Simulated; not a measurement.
## CaZn$_{2}$As$_{2}$: relaxed-ion elastic tensor

Level of theory: DFT PBE, scalar-relativistic, plane waves, PAW. Plane waves to 420 eV; Γ-centred k mesh 12×12×6; fixed occupations. No spin polarisation.

The cell, relaxed at this level:
```
CELL_PARAMETERS angstrom
4.18744 0.00000 0.00000
-2.09372 3.62643 0.00000
0.00000 0.00000 7.02962
ATOMIC_POSITIONS crystal
Ca 0.00000 0.00000 0.50000
Zn 0.66667 0.33333 0.13144
Zn 0.33333 0.66667 0.86856
As 0.33333 0.66667 0.24205
As 0.66667 0.33333 0.75795
```

The cell was found by a structure search, and a cell as deposited in COD relaxes into it.

(1) Give the relaxed-ion elastic constants (GPa, Voigt order xx yy zz yz xz xy, on the Cartesian axes of the cell above).

(2) Is the crystal stable against homogeneous strain?

(3) And the moduli of a polycrystal (Hill averages)?

## Answers

(1)
C11 = 121.2, C12 = 33.1, C13 = 28.1, C14 = 3.3, C22 = 121.2, C23 = 28.1, C24 = -3.3, C33 = 100.4, C44 = 26.9, C55 = 26.9, C56 = 3.3, C66 = 44.0 GPa; the others vanish.

(2) Yes: the least eigenvalue of the tensor is 26.3 GPa.

(3) B = 58 GPa, G = 35 GPa, E = 88 GPa, ν = 0.25.

Time and hardware: the PBE elastic-constant run behind this (5 atoms in its input) needed 17 min (wall time) on one thread of Arm Neoverse V2, with a peak memory of 1 GiB. The host was shared with other jobs. The program was a development build.
